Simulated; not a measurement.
# Zn3CdS4: the cost of one run

Program: an electronic-structure code. Level of theory: DFT PBE, scalar-relativistic, plane waves, PAW, unless a step names another level. These are calculated values, not measurements.

**1. The system as given**

It takes space group Pmm2 (No. 25, orthorhombic). Conventional cell: a = 3.917 Å, b = 7.876 Å, c = 5.574 Å, α = 90.00°, β = 90.00°, γ = 90.00°. Zn (site symmetry m) has 4 S at 2.36 to 2.38 Å as nearest neighbours. Zn (site symmetry mm2) has 4 S at 2.35 to 2.38 Å as nearest neighbours. Cd (site symmetry mm2) is surrounded by 4 S at 2.53 to 2.54 Å. Around S (site symmetry mm2) lie 2 Zn at 2.36 Å and 2 Cd at 2.53 Å. S (site symmetry m) has 3 Zn at 2.35 to 2.37 Å and 1 Cd at 2.54 Å as nearest neighbours. S (site symmetry mm2) is surrounded by 4 Zn at 2.38 Å.

As a file:

```
Zn Cd S
1.0
     3.91748    0.00000    0.00000
     0.00000    7.87645    0.00000
     0.00000    0.00000    5.57360
Zn Cd S
3 1 4
Cartesian
  1.9587 2.0442 2.7841
  0.0000 3.9382 5.5679
  1.9587 5.8322 2.7841
  0.0000 0.0000 5.5628
  1.9587 0.0000 1.5965
  0.0000 2.0877 4.1135
  1.9587 3.9382 1.3454
  0.0000 5.7887 4.1135
```

It is the end of an earlier relaxation with the same method, from a generated guess; it needn't be the stable form of this composition. At a tolerance of 0.02 Å it has space group Pmm2 (No. 25); it has 21.50 Å³/atom, an uncorrected energy of -0.77 eV/atom over the elements.

**2. Electronic structure at the relaxed geometry**

input.yaml

```yaml
crystal:
  lattice:
    - [3.9174755865, 0.0, 0.0]
    - [0.0, 7.8764459749, 0.0]
    - [0.0, 0.0, 5.5735993578]
  atoms:
    - { symbol: Zn, position: [0.5, 0.2595380738, 0.4995239782] }
    - { symbol: Zn, position: [0.0, 0.5, 0.9989734021] }
    - { symbol: Zn, position: [0.5, 0.7404619262, 0.4995239782] }
    - { symbol: Cd, position: [0.0, 0.0, 0.998071076] }
    - { symbol: S, position: [0.5, 0.0, 0.2864414131] }
    - { symbol: S, position: [0.0, 0.2650595506, 0.7380365333] }
    - { symbol: S, position: [0.5, 0.5, 0.2413930858] }
    - { symbol: S, position: [0.0, 0.7349404494, 0.7380365333] }
basis:
  ecutwfc: 420
kpoints:
  mp_grid: { grid: [8, 4, 6] }
  band_path:
    path:
      - [[0.0, 0.0, 0.0], [0.5, 0.0, 0.0], [0.5, 0.5, 0.0], [0.0, 0.5, 0.0], [0.0, 0.0, 0.0], [0.0, 0.0, 0.5], [0.5, 0.0, 0.5], [0.5, 0.5, 0.5], [0.0, 0.5, 0.5], [0.0, 0.0, 0.5]]
      - [[0.5, 0.0, 0.0], [0.5, 0.0, 0.5]]
      - [[0.0, 0.5, 0.0], [0.0, 0.5, 0.5]]
      - [[0.5, 0.5, 0.0], [0.5, 0.5, 0.5]]
    npoints: 14
hamiltonian:
  xc: pbe
scf:
  occupations: { method: gaussian, width: 0.02 }
  n_extra_bands: 20
output:
  forces: true
  stress: true
  eigenvalues: true
  populations: true
  dos: { projected: true, de: 0.02, nscf_kmesh: { grid: [12, 6, 9] } }
  bader: true
  write_density: true
  write_potential: true
  elf: true
  volumetric_format: npy
```

Command:

```bash
$ dft run input.yaml --threads 1 --pin off --max-ram 2560MiB --backend cpu --events-out ev --progress --plain --runs-dir out
```

Q: Estimate wall time and peak memory on 1 thread of Arm Neoverse V1, shared host.

About 7.4 min, with a peak of 1.1 GiB.
